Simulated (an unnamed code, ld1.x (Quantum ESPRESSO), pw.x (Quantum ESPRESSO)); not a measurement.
# From atom to crystal: TM potential for tungsten (W)

- Element: W
- Generator: ld1.x (Quantum ESPRESSO) 7.5
- Type: norm-conserving Troullier–Martins (Kleinman–Bylander form)
- Functional: PBE
- Relativity: scalar-relativistic
- Frozen core: [Xe] 4f14
- Valence charge: 6
- Reference configuration: 5d4 6s1 6p1
- Partial waves: 6s (bound): rc 1.95 bohr; 5d (bound): rc 1.75 bohr; 6p (bound): rc 3.80 bohr
- Local potential: the p channel
- Core correction: none

Crystal test: sc W in pw.x 7.5, no spin, 12³ k-points, Fermi–Dirac smearing 0.01 Ry, cutoffs 60/240 Ry. The reference is all-electron LAPW (unnamed code) with the same functional, mesh and smearing; V0 and B0 come from Birch–Murnaghan fits to the pressures at five volumes. Errors are pseudo minus all-electron; Δ is the rms difference of the E(V) curves that follow from these fits, minima aligned, over ±6 % about the mean V0. Mesh and smearing are coarse, so the numbers serve the comparison and aren't converged zero-temperature values; the lattice is a test structure that the element need not adopt.

```csv
V (Å³/atom),P all-electron (GPa),P pseudo (GPa)
17.612,9.79,42.11
18.076,3.46,32.91
18.539,-2.09,24.83
19.002,-6.95,17.70
19.466,-11.21,11.42
```

All-electron: a0 = 2.638 Å (V0 = 18.36 Å³/atom), B0 = 216.4 GPa.

Pseudopotential: mean pressure error (GPa): +27.19. The pressure does not cross zero within the volumes sampled, so no fit is given. The largest radius (3.80 bohr) exceeds half the bond length (2.50 bohr), so the spheres overlap, which is one possible source of error among others. This is a poor potential for the solid.

At the middle volume, how do free energy and pressure move when the wave cutoff is lowered (ecutrho kept at four times it)?

```
cutoff (Ry)  shift of F (meV/atom)  shift of P (GPa)
         27                 +242.0             -9.93
         36                  +23.0             -0.17
         48                  +14.5             -0.05
```

The run at the middle volume (84 k-points, 6 iterations) took about 5.1 s on one core of a shared host (Neoverse-V1, 32 threads, 247 GiB, load 9).
